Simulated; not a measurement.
Sb$_{2}$Os, a cell with some sites substituted

```
CELL_PARAMETERS angstrom
5.84985 0.03228 0.03386
0.03687 6.58293 -0.05114
0.01875 -0.02480 3.13001
ATOMIC_POSITIONS crystal
Os 0.00075 0.01926 0.98467
Os 0.51321 0.48226 0.49001
Sb 0.15642 0.37447 0.02042
Sb 0.85828 0.61203 0.99314
Sb 0.68280 0.10214 0.49200
Sb 0.32138 0.86234 0.51911
```

Level: BLYP, no spin polarisation; 420 eV; 3×3×6 (shifted by 0, 0.5, 0 steps) mesh; fermi-dirac occupations (width 0.1 eV); the program, fixed geometry.

What is the formation energy?

0.73 eV an atom against the elements' usual phases (free molecules for gases, crystals otherwise, with no correction for O₂ or N₂), so at this geometry it isn't bound against them. Relaxing would lower it.

Is there a gap?

Counting bands on this mesh leaves a gap of 0.22 eV, but it is narrow, so a finer mesh and a narrower smearing would have to settle it.

Which element gives electrons and which takes them?

Bader charges in e: Sb +0.18 to +0.35, Os -0.60 to -0.47. In the mean Sb gives up most and Os takes most.

What does the stress say?

The pressure is 28.9 GPa (compression positive), so with the atoms held at these fractions the cell would first expand; the forces are large, so a full relaxation may end otherwise. The principal stresses 19.7, 23.8, 43.4 GPa differ, so its shape would change too.

Origin: a cell with some sites substituted, so it need not be a known compound. Caveats: the k mesh is coarse if the cell is a metal; atoms or cell far from equilibrium; the gap is not wide against the smearing; forces of this functional can be a tenth off on these datasets.

Cost: the run behind this (6 atoms in its input) took 29 s on 2 threads (processor not recorded). The program was a development build.
